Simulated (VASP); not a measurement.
# AlNi₃: self-consistent run

AlNi₃, P4mm (no. 99), 4 atoms in the cell. PBE; PAW potentials Ni, Al (PBE set).

The cell is changed on purpose: last atom moved by 0.04 Å along z, cell strained by -1.0% along z.

What the run is for: all.

## Input

INCAR:
```
GGA = PE
ISPIN = 2
MAGMOM = 1 1 1 0
LORBIT = 11
ISMEAR = 0
SIGMA = 0.04
LWAVE = F
LCHARG = F
ISIF = 2
PREC = Accurate
LASPH = T
LREAL = F
ALGO = Normal
EDIFF = 1E-8
NELM = 200
GGA_COMPAT = F
ENCUT = 710
LMAXMIX = 6
KPAR = 8
NBANDS = 44
ADDGRID = F
```

KPOINTS:
```
Automatic mesh
0
Gamma
  15 15 15
  0 0 0
```

POSCAR:
```
AlNi3
1.0
    3.5230547267      0.0000000000      0.0000000000
    0.0000000000      3.5230547267      0.0000000000
    0.0000000000      0.0000000000      3.4878241794
Ni Al
3 1
Direct
    0.5000000000      0.5000000000      0.0000000000
    0.5000000000      0.0000000000      0.5000000000
    0.0000000000      0.5000000000      0.5000000000
    0.0000000000      0.0000000000      0.0113537800
```

Commands:
```
cat potpaw_PBE.64/Ni/POTCAR potpaw_PBE.64/Al/POTCAR > POTCAR
mpirun -np 8 vasp_std > vasp.out
```

## Result

- Pressure (GPa): 9.53
- Magnetisation (muB): 0.733
- Gap on the mesh (eV): 0.000
- Fermi level (eV): 10.078

The largest force is 0.363 eV/A.

Limits: The moments start parallel; another order may lie lower.

VASP 6.6.1 took 183 s on 8 cores (Intel Xeon Platinum 8259CL @ 2.50GHz (Skylake/Cascade Lake)), a shared host.
